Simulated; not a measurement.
Method: DFT PBE, scalar-relativistic, plane waves, PAW. Settings: cutoff 420 eV, Γ-centred meshes spaced at most about 0.3 Å⁻¹, and about 0.25 Å⁻¹ or finer for metals (2π included), Gaussian smearing. No spin polarisation.

All energies are static (0 K, no zero-point motion).

Problem. Which of these relaxed structures of BiP2 is the lowest in energy?
A.

```cif
data_structure
_symmetry_space_group_name_H-M 'Fm-3m'
_symmetry_Int_Tables_number 225
_cell_length_a 6.7252
_cell_length_b 6.7252
_cell_length_c 6.7252
_cell_angle_alpha 90.000
_cell_angle_beta 90.000
_cell_angle_gamma 90.000
_cell_volume 304.17
loop_
_atom_site_label
_atom_site_type_symbol
_atom_site_symmetry_multiplicity
_atom_site_Wyckoff_symbol
_atom_site_fract_x
_atom_site_fract_y
_atom_site_fract_z
_atom_site_occupancy
Bi1 Bi 4 a 0.00000 0.00000 0.00000 1
P1 P 8 c 0.25000 0.75000 0.75000 1
```

B.

```cif
data_structure
_symmetry_space_group_name_H-M 'I-42d'
_symmetry_Int_Tables_number 122
_cell_length_a 4.3604
_cell_length_b 4.3604
_cell_length_c 15.7153
_cell_angle_alpha 90.000
_cell_angle_beta 90.000
_cell_angle_gamma 90.000
_cell_volume 298.79
loop_
_atom_site_label
_atom_site_type_symbol
_atom_site_symmetry_multiplicity
_atom_site_Wyckoff_symbol
_atom_site_fract_x
_atom_site_fract_y
_atom_site_fract_z
_atom_site_occupancy
Bi1 Bi 4 a 0.00000 0.00000 0.00000 1
P1 P 8 d 0.40267 0.25000 0.12500 1
```

C.

```cif
data_structure
_symmetry_space_group_name_H-M 'P4/mbm'
_symmetry_Int_Tables_number 127
_cell_length_a 7.0619
_cell_length_b 7.0619
_cell_length_c 3.0506
_cell_angle_alpha 90.000
_cell_angle_beta 90.000
_cell_angle_gamma 90.000
_cell_volume 152.14
loop_
_atom_site_label
_atom_site_type_symbol
_atom_site_symmetry_multiplicity
_atom_site_Wyckoff_symbol
_atom_site_fract_x
_atom_site_fract_y
_atom_site_fract_z
_atom_site_occupancy
Bi1 Bi 2 a 0.00000 0.00000 0.00000 1
P1 P 4 g 0.10716 0.39284 0.00000 1
```

D.

```cif
data_structure
_symmetry_space_group_name_H-M 'Pmma'
_symmetry_Int_Tables_number 51
_cell_length_a 4.9525
_cell_length_b 5.4568
_cell_length_c 6.8491
_cell_angle_alpha 90.000
_cell_angle_beta 90.000
_cell_angle_gamma 90.000
_cell_volume 185.10
loop_
_atom_site_label
_atom_site_type_symbol
_atom_site_symmetry_multiplicity
_atom_site_Wyckoff_symbol
_atom_site_fract_x
_atom_site_fract_y
_atom_site_fract_z
_atom_site_occupancy
Bi1 Bi 2 e 0.75000 0.00000 0.34904 1
P1 P 4 k 0.75000 0.30148 0.02721 1
```

Solution. D. The next of these, C, lies 24 meV/atom higher. Forms: D Pmma; C P4/mbm; B I-42d; A fluorite type, Fm-3m. Counting P atoms around Bi (those within 1.25 times the shortest such distance or 1.15 times the sum of covalent radii; a plus sign parts nearer from farther groups): D has Bi 2; C has Bi 4; B has Bi 4+4; A has Bi 8. D holds P–P pairs (shortest 2.17 Å); C holds P–P pairs (shortest 2.14 Å); B holds P–P chains (shortest 2.34 Å) (bonds between like non-metal atoms; other contacts aren't counted). All come from invented guesses. The lowest form computed isn't among them: it has space group R-3m (No. 166), 27.4 Å³/atom and lies 84 meV/atom below the best shown. Even the lowest of the cells shown lies +0.30 eV/atom against the elements.

The k mesh leaves some 4 meV/atom of noise in the energy of each metallic cell. Spin–orbit coupling, which can matter for Bi, is left out. In Fm-3m an odd number of electrons in the primitive cell allows no gap without spin; a larger cell or a magnetic state could open one. Cells relaxed within their symmetry can be saddle points. Some candidate types were left out of the draw beforehand, so a known form may be missing.
